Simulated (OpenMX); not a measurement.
# HfGe (P4/mmm) in OpenMX: a series of runs, part 2 of 2

OpenMX 3.8.5. The steps go on from the part before.

## Step 3: Band structure, PBE

This run uses another cell than the first one, of 25.14 Å³/atom, 1.040 times its volume.

Input file HfGe.dat:

```
System.CurrrentDirectory             ./
System.Name                          HfGe
DATA.PATH                            ./DFT_DATA13
level.of.stdout                      1
level.of.fileout                     0
Species.Number                       2
<Definition.of.Atomic.Species
  Hf  Hf7.0-s3p2d2f1         Hf_PBE13
  Ge  Ge7.0-s3p2d2           Ge_PBE13
Definition.of.Atomic.Species>

Atoms.Number                         2
Atoms.SpeciesAndCoordinates.Unit     FRAC
<Atoms.SpeciesAndCoordinates
    1  Hf    0.0000000000    0.0000000000    0.0000000000   6.000  6.000
    2  Ge    0.5000000000    0.5000000000    0.5000000000   2.000  2.000
Atoms.SpeciesAndCoordinates>

Atoms.UnitVectors.Unit               Ang
<Atoms.UnitVectors
     3.7396000824    0.0000000000    0.0000000000
     0.0000000000    3.7396000824    0.0000000000
     0.0000000000    0.0000000000    3.5957693100
Atoms.UnitVectors>

scf.XcType                           GGA-PBE
scf.SpinPolarization                 off
scf.ElectronicTemperature            580.226
scf.energycutoff                     400.0
scf.maxIter                          100
scf.EigenvalueSolver                 band
scf.Kgrid                            5 5 5
scf.Mixing.Type                      rmm-diisk
scf.Init.Mixing.Weight               0.05
scf.Min.Mixing.Weight                0.001
scf.Max.Mixing.Weight                0.3
scf.Mixing.History                   25
scf.Mixing.StartPulay                8
scf.criterion                        1.0e-8
scf.stress.tensor                    on
MD.Type                              nomd
Band.dispersion                      on
Band.Nkpath                          9
<Band.kpath
   12   0.000000  0.000000  0.000000    0.000000  0.500000  0.000000  G X
   12   0.000000  0.500000  0.000000    0.500000  0.500000  0.000000  X M
   17   0.500000  0.500000  0.000000    0.000000  0.000000  0.000000  M G
   13   0.000000  0.000000  0.000000    0.000000  0.000000  0.500000  G Z
   12   0.000000  0.000000  0.500000    0.000000  0.500000  0.500000  Z R
   12   0.000000  0.500000  0.500000    0.500000  0.500000  0.500000  R A
   17   0.500000  0.500000  0.500000    0.000000  0.000000  0.500000  A Z
   13   0.000000  0.500000  0.000000    0.000000  0.500000  0.500000  X R
   13   0.500000  0.500000  0.000000    0.500000  0.500000  0.500000  M A
Band.kpath>
```

Potentials or basis: OpenMX 2013 PBE set, Hf7.0-s3p2d2f1, Ge7.0-s3p2d2, grid cutoff 400 Ry.

On the command line:

```console
$ openmx HfGe.dat -nt 1 > HfGe.std
```

HfGe.out:

```text
Required cutoff energy (Ryd) for 3D-grids = 400.0000
      Used cutoff energy (Ryd) for 3D-grids = 400.1997, 400.1997, 377.0657
  Num. of grids of a-, b-, and c-axes = 45, 45, 42

  Num.Grid1.    45
  Num.Grid2.    45
  Num.Grid3.    42

  Cell_Volume =    339.342808647257 (Bohr^3)
  GridVol     =      0.003989921324 (Bohr^3)
  Cell vectors (bohr) of the grid cell (gtv)
    gtv_a =  0.157040432502,  0.000000000000,  0.000000000000
    gtv_b =  0.000000000000,  0.157040432502,  0.000000000000
    gtv_c =  0.000000000000,  0.000000000000,  0.161786159858
    |gtv_a| =  0.157040432502
    |gtv_b| =  0.157040432502
    |gtv_c| =  0.161786159858

***********************************************************

[... 210 lines left out ...]
  pz          1   -0.005638639 -0.005638639  -0.011277279   0.000000000
   sum over m     -0.013156940 -0.013156940  -0.026313881   0.000000000
   sum over m+mul  1.112254740  1.112254740   2.224509480   0.000000000
  d3z^2-r^2   0    0.053063407  0.053063407   0.106126815   0.000000000
  dx^2-y^2    0    0.049641342  0.049641342   0.099282684   0.000000000
  dxy         0    0.024163500  0.024163500   0.048327001   0.000000000
  dxz         0    0.022988007  0.022988007   0.045976014   0.000000000
  dyz         0    0.022988179  0.022988179   0.045976357   0.000000000
   sum over m      0.172844435  0.172844435   0.345688871   0.000000000
  d3z^2-r^2   1   -0.003533300 -0.003533300  -0.007066600   0.000000000
  dx^2-y^2    1   -0.003438302 -0.003438302  -0.006876603   0.000000000
  dxy         1   -0.001663502 -0.001663502  -0.003327004   0.000000000
  dxz         1   -0.001730818 -0.001730818  -0.003461637   0.000000000
  dyz         1   -0.001730838 -0.001730838  -0.003461676   0.000000000
   sum over m     -0.012096760 -0.012096760  -0.024193520   0.000000000
   sum over m+mul  0.160747676  0.160747676   0.321495351   0.000000000

***********************************************************
       xyz-coordinates (Ang) and forces (Hartree/Bohr)
***********************************************************

<coordinates.forces
  2
    1    Hf     0.00000   0.00000   0.00000  -0.000000000060 -0.000000000000  0.000000000000
    2    Ge     1.86980   1.86980   1.79788   0.000000000062  0.000000000000 -0.000000000000
coordinates.forces>

***********************************************************
       Fractional coordinates of the final structure
***********************************************************

     1     Hf     0.00000000000000   0.00000000000000   0.00000000000000
     2     Ge     0.50000000000000   0.50000000000000   0.50000000000000
```

HfGe.std:

```text
*******************************************************
 Welcome to OpenMX   Ver. 3.8.5
 Copyright (C), 2002-2014, T. Ozaki
 OpenMX comes with ABSOLUTELY NO WARRANTY.
 This is free software, and you are welcome to
 redistribute it under the constitution of the GNU-GPL.
*******************************************************
[... 227 lines left out ...]
  Uzs   =       0.000000000000
  Uzo   =       0.000000000000
  Uef   =       0.000000000000
  UvdW  =       0.000000000000
  Utot  =     -58.908066092297

*******************************************************
             MD or geometry opt. at MD = 1
*******************************************************

outputting data on grids to files...

The calculation was normally finished.
```

Results:

```yaml
Free_energy: -1603.0024 eV
Pressure: -18.2 GPa
Band_gap_along_the_path: none (metal or under the smearing width)
Mulliken_charges: Hf +0.30; Ge -0.30 e
```

Levels at the corners of the path, in eV from the Fermi level:
```
point  band 4  band 5  band 6  band 7  band 8  band 9  band 10  band 11  band 12  band 13
    Γ  -31.48   -9.90   -0.96   -0.95    1.13    1.13     1.78     2.07     2.29     2.54
    X  -31.47   -8.24   -5.23   -0.52   -0.37    0.01     2.71     3.19     5.17     6.08
    M  -31.47   -7.75   -2.55   -2.55   -1.79    1.44     1.44     2.50     3.35     3.46
    Γ  -31.48   -9.90   -0.96   -0.95    1.13    1.13     1.78     2.07     2.29     2.54
    Z  -31.52   -8.02   -5.13   -0.44   -0.44   -0.24     2.53     3.74     5.06     5.96
    R  -31.52   -7.54   -2.54   -2.35   -1.57    1.07     1.17     2.18     2.92     3.54
    A  -31.57   -6.16   -3.20   -3.14   -3.14    2.77     2.77     2.81     3.58     3.75
  Z|X  -31.52   -8.02   -5.13   -0.44   -0.44   -0.24     2.53     3.74     5.06     5.96
  R|M  -31.52   -7.54   -2.54   -2.35   -1.57    1.07     1.17     2.18     2.92     3.54
    A  -31.57   -6.16   -3.20   -3.14   -3.14    2.77     2.77     2.81     3.58     3.75
```

Caveat: Mulliken charges move with the basis; spin-orbit coupling is left out, which moves the levels of the heavy elements; the basis of atomic orbitals isn't converged, which shifts pressures, moduli and gaps.
